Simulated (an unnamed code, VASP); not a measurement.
# CuNi3: VASP beside the unnamed code

```
Cu Ni
1.0
     2.50314    0.00000    0.00000
    -1.25157    2.16778    0.00000
     0.00000    0.00000    7.90960
Cu Ni
1 3
Direct
  0.33333 0.66667 0.50000
  0.33333 0.66667 0.00000
  0.66667 0.33333 0.25000
  0.66667 0.33333 0.75000
```

Alike in both runs: task single point; functional PBE; k mesh 6 × 6 × 2; occupations gaussian, width 0.1 eV; collinear spin.

|  | VASP | unnamed code |
| --- | --- | --- |
| version | VASP 6.6.1 | unnamed code |
| potentials or method | VASP PAW PBE potentials, release 64 (Cu, Ni) | scalar-relativistic, plane waves, PAW |
| plane-wave cutoff (eV) | 520 | 420 |
| valence electrons in the cell | 41 | 73 |

VASP gave:

- gap on the k mesh at the Fermi level (eV): none
- pressure (GPa): 7.8
- largest component of the traceless stress (GPa): 8.12
- rms of the force components (eV/Å): 0.177
- net moment per atom (μB): 0.41
- size of the moment on the site where the two differ most (μB): 0.69

Q: What did the unnamed code give for the same quantities?

A: gap on the k mesh at the Fermi level (eV): none; pressure (GPa): 7.7; largest component of the traceless stress (GPa): 8.32; rms of the force components (eV/Å): 0.175; net moment per atom (μB): 0.42; size of the moment on the site where the two differ most (μB): 0.73.

Site moments also hang on the region over which each program counts them. Atom by atom the forces differ by 0.002 eV/Å (rms over components). A gap of «none» marks a metal or a gap that the smearing closes. The two sets of potentials don't hold the same shells in valence.

Caveats: the k mesh is coarse (spacing up to 0.48 Å⁻¹), so the values aren't converged.

Time and hardware:

|  | VASP | unnamed code |
| --- | --- | --- |
| wall time | not given | 24 s |
| run on | 1 core | 1 thread |
| processor | Intel Xeon 6975P-C (Granite Rapids) | Arm Neoverse N1 |
| launch command | `mpirun -np 1 vasp_std > vasp.out` | `dft run input.yaml --threads 1 --pin off --max-ram 2560MiB --backend cpu --events-out ev --progress --plain --runs-dir out` |

Each run was timed once on a shared host, so it is rough. A time includes anything else that the run computed. The unnamed code was a development build.
